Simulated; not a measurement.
Molecular dynamics on a 2×2×2 supercell (24 atoms) of PbO2 (fluorite), relaxed with r2SCAN. Forces come from PBEsol: a Nosé-Hoover thermostat at fixed volume, 450 K, steps of 3 fs. Computed, non-magnetic; the trajectory is short and the cell small, so nothing here is a converged average. The structure comes from a prototype and may be hypothetical.

```yaml
crystal:
  lattice:
    - [0.0, 5.3163399384, 5.3163399384]
    - [5.3163399384, 0.0, 5.3163399384]
    - [5.3163399384, 5.3163399384, 0.0]
  atoms:
    - { symbol: Pb, position: [0.0, 0.0, 0.0] }
    - { symbol: O, position: [0.125, 0.125, 0.125] }
    - { symbol: O, position: [0.375, 0.375, 0.375] }
    - { symbol: Pb, position: [0.0, 0.0, 0.5] }
    - { symbol: O, position: [0.125, 0.125, 0.625] }
    - { symbol: O, position: [0.375, 0.375, 0.875] }
    - { symbol: Pb, position: [0.0, 0.5, 0.0] }
    - { symbol: O, position: [0.125, 0.625, 0.125] }
    - { symbol: O, position: [0.375, 0.875, 0.375] }
    - { symbol: Pb, position: [0.0, 0.5, 0.5] }
    - { symbol: O, position: [0.125, 0.625, 0.625] }
    - { symbol: O, position: [0.375, 0.875, 0.875] }
    - { symbol: Pb, position: [0.5, 0.0, 0.0] }
    - { symbol: O, position: [0.625, 0.125, 0.125] }
    - { symbol: O, position: [0.875, 0.375, 0.375] }
    - { symbol: Pb, position: [0.5, 0.0, 0.5] }
    - { symbol: O, position: [0.625, 0.125, 0.625] }
    - { symbol: O, position: [0.875, 0.375, 0.875] }
    - { symbol: Pb, position: [0.5, 0.5, 0.0] }
    - { symbol: O, position: [0.625, 0.625, 0.125] }
    - { symbol: O, position: [0.875, 0.875, 0.375] }
    - { symbol: Pb, position: [0.5, 0.5, 0.5] }
    - { symbol: O, position: [0.625, 0.625, 0.625] }
    - { symbol: O, position: [0.875, 0.875, 0.875] }
kpoints:
  mp_grid: { grid: [2, 2, 2] }
hamiltonian:
  xc: pbesol
scf:
  occupations: { method: fermi_dirac, width: 0.039 }
md:
  ensemble: nvt_nose_hoover
  temperature: 450
  timestep: 3.0
  n_steps: 20
  initial_velocities: maxwell_boltzmann
  seed: 7882
```

Command: `dft run input.yaml --threads 4 --pin off --max-ram 3686MiB --backend cpu --events-out ev --progress --plain --runs-dir out`. It took 2.7 min on 4 threads of Arm Neoverse N1, on a shared host; peak host memory 1.3 GiB.

**Question.** How do temperature and energy develop?

**Answer.** The temperature starts at 450 K, is lowest at step 7 (164 K, 21 fs) and ends at 311 K. The thermostat hasn't had time to restore it. The atoms start on their lattice sites with kinetic energy alone, so much of it first passes into potential energy. By the last step the atoms have moved 0.20 Å in the root mean square, the drift of the whole cell taken out, 0.35 Å at most.
```csv
step,t (fs),T (K),free energy F from step 0 (meV/atom),kinetic energy (meV/atom),largest force (eV/Å)
0,0,450,0.0,55.7,0.00
1,3,434,2.1,53.7,0.40
2,6,388,7.8,48.1,0.78
3,9,325,15.7,40.3,1.12
4,12,259,24.1,32.1,1.41
5,15,203,31.1,25.2,1.60
6,18,170,35.3,21.1,1.68
7,21,164,36.1,20.3,1.65
8,24,183,33.8,22.7,1.52
9,27,219,29.4,27.2,1.30
10,30,262,24.2,32.5,1.30
11,33,301,19.6,37.3,1.28
12,36,329,16.4,40.8,1.24
13,39,342,15.2,42.4,1.31
14,42,342,15.7,42.3,1.47
15,45,331,17.5,41.0,1.59
16,48,317,19.7,39.2,1.67
17,51,304,21.7,37.7,1.70
18,54,298,22.9,36.9,1.68
19,57,301,23.1,37.2,1.61
20,60,311,22.2,38.5,1.57
```

Positions (Å) and forces (eV/Å) at step 20:
```
Pb   0.028   0.007   0.004    -0.430   0.604  -0.165
O    1.310   1.257   1.451    -1.283   0.281  -0.851
O    3.898   3.878   3.859    -0.204  -0.188  -0.065
Pb   2.716   2.609   0.015    -0.103   1.196  -0.280
O    4.165   3.913   1.211    -0.450   0.168  -0.261
O    6.659   6.932   4.056     0.938  -0.370   0.331
Pb   2.570   0.102   2.695     0.934  -0.667   0.750
O    4.103   1.310   3.845     0.238  -0.703   0.116
O    6.661   3.944   6.828     0.864  -0.648  -0.758
Pb   5.355   2.715   2.574     0.245  -0.520   0.799
O    6.573   4.148   4.074    -0.062   0.209  -0.148
O    9.108   6.510   6.572     0.713   0.567  -0.915
Pb  -0.043   2.632   2.639    -0.105   0.298   0.487
O    1.290   4.206   4.102    -0.236  -0.065  -0.218
O    3.916   6.582   6.400    -0.259  -0.312   1.031
Pb   2.633   5.305   2.659    -0.100   0.154   0.553
O    4.209   6.430   3.793    -0.256   0.064   0.057
O    6.832   9.235   6.693    -0.375   0.236   0.660
Pb   2.707   2.700   5.350    -0.488  -0.483  -0.785
O    4.068   3.946   6.527     0.202  -0.589   0.534
O    6.826   6.843   9.352    -0.576  -0.191  -0.206
Pb   5.284   5.208   5.361     0.479   1.282  -0.528
O    6.498   6.575   6.749    -0.034  -0.302  -0.218
O    9.125   9.188   9.151     0.348  -0.021   0.080
```
